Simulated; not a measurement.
Method: DFT PBE, scalar-relativistic, plane waves, PAW. Cutoff 420 eV, Γ-centred 10×10×8 mesh (8-atom cell), Gaussian smearing of 0.10 eV, collinear spin.

Formation energies are uncorrected and refer to the elements' standard structures at the same level.

Q: Propose a candidate for an orthorhombic metal made of Co, Ni and Si, with a formation energy near −0.43 eV/atom and a density near 6.35 g/cm³, in a cell of 8 atoms. Its symmetry should be Cmm2 (No. 35).

A: Co3Si4Ni, space group Cmm2 (No. 35). Co on a site of symmetry 2 is surrounded by 6 Si at 2.35–2.42 Å, 2 Ni at 2.69 Å and 4 Co at 2.71–2.84 Å; Co on a site of symmetry mm2 has 6 Si at 2.35–2.43 Å, 4 Co at 2.71 Å and 2 Ni at 2.84 Å; Si on a site of symmetry 2 has 4 Co at 2.35–2.42 Å, 2 Ni at 2.36 Å, 4 Si at 2.67 Å and 2 Si at 2.84 Å; Ni has 6 Si at 2.36–2.39 Å and 6 Co at 2.69–2.84 Å; 2 more sites not described.

Space group Cmm2 (No. 35). a = 5.682 Å, b = 6.698 Å, c = 4.779 Å, α = 90.00°, β = 90.00°, γ = 90.00°
| atom | site | symmetry | x | y | z |
| --- | --- | --- | --- | --- | --- |
| Co | 4c | ..2 | 0.2500 | 0.7500 | 0.6651 |
| Co | 2a | mm2 | 0.0000 | 0.0000 | 0.3330 |
| Si | 4c | ..2 | 0.2500 | 0.7500 | 0.1580 |
| Si | 2a | mm2 | 0.0000 | 0.0000 | 0.8416 |
| Si | 2b | mm2 | 0.5000 | 0.0000 | 0.8392 |
| Ni | 2b | mm2 | 0.5000 | 0.0000 | 0.3399 |

| Quantity | Value |
| --- | --- |
| Volume per atom | 11.37 Å³ |
| Density | 6.35 g/cm³ |
| Energy over the elements | −0.43 eV/atom |
| Gap on the 10×10×8 mesh of the 8-atom cell | 0 eV (a metal) |
| Net moment per atom | 0.05 μB |
| Moment by site | Co 0.4 (×2), -0.2 μB |

The structure comes from a generated guess, relaxed at this level; another structure or a mixture of phases may lie lower. The answer needn't be unique; the calculation gave this one.

The magnetic state reached may not be the lowest. A structure relaxed within its symmetry needn't be a true minimum. Site moments count only spheres around the atoms; the net moment includes the space between them.

Wall times with 8 atoms in the input, where recorded: PBE single point, 26 s; PBE cell relaxation (2 runs), 2.2 to 7.6 min each. They ran on 4 threads of Intel Xeon at 2.5 GHz (Skylake/Cascade Lake). Launch command: `dft run input.yaml --threads 4 --pin off --max-ram 8192MiB --backend cpu --events-out ev --progress --plain --runs-dir out`. The times give a sense of scale, and aren't a controlled comparison. The hosts were shared, and the program was a development build.
